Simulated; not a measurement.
Relaxed sheet of SnO2 (a trial structure of the 1T type):

```
Sn O
1.0
     3.21543    0.00000    0.00000
    -1.60772    2.78465    0.00000
     0.00000    0.00000   32.00000
Sn O
1 2
Direct
  0.00000 0.00000 0.50000
  0.33333 0.66667 0.53174
  0.66667 0.33333 0.46826
```

Computed with DFT PBE+D3(BJ), scalar-relativistic, plane waves, PAW. Settings: cutoff 420 eV, Γ-centred mesh 12×12×1 on the computed 3-atom cell, Gaussian smearing of 0.02 eV; no spin polarisation. The sheet is isolated along c (Coulomb cut-off).

Atoms relax at each strain; stress is positive in compression. Unstrained: gap 2.68 eV, thickness 2.032 Å.

Q: How does it respond to biaxial strain of -4, -2, +2, +4, +7 %?

A:
```csv
strain (%),ΔE (meV/cell),σxx (N/m),σyy (N/m),gap,thickness (Å)
-4,161.2,7.82,7.82,3.36 eV,2.151
-2,38.7,3.60,3.60,3.03 eV,2.091
+2,35.5,-3.04,-3.04,2.33 eV,1.974
+4,135.6,-5.57,-5.57,1.97 eV,1.918
+7,388.7,-8.56,-8.56,1.47 eV,1.837
```

Wall-clock times with 3 atoms in the input, where recorded: PBE+D3(BJ) cell relaxation, 19 s; PBE+D3(BJ) relaxation (5 runs), 24 to 39 s each. They ran on one thread of Arm Neoverse V1. Each time covers all that its run computed. The hosts were shared, and the program was a development build.
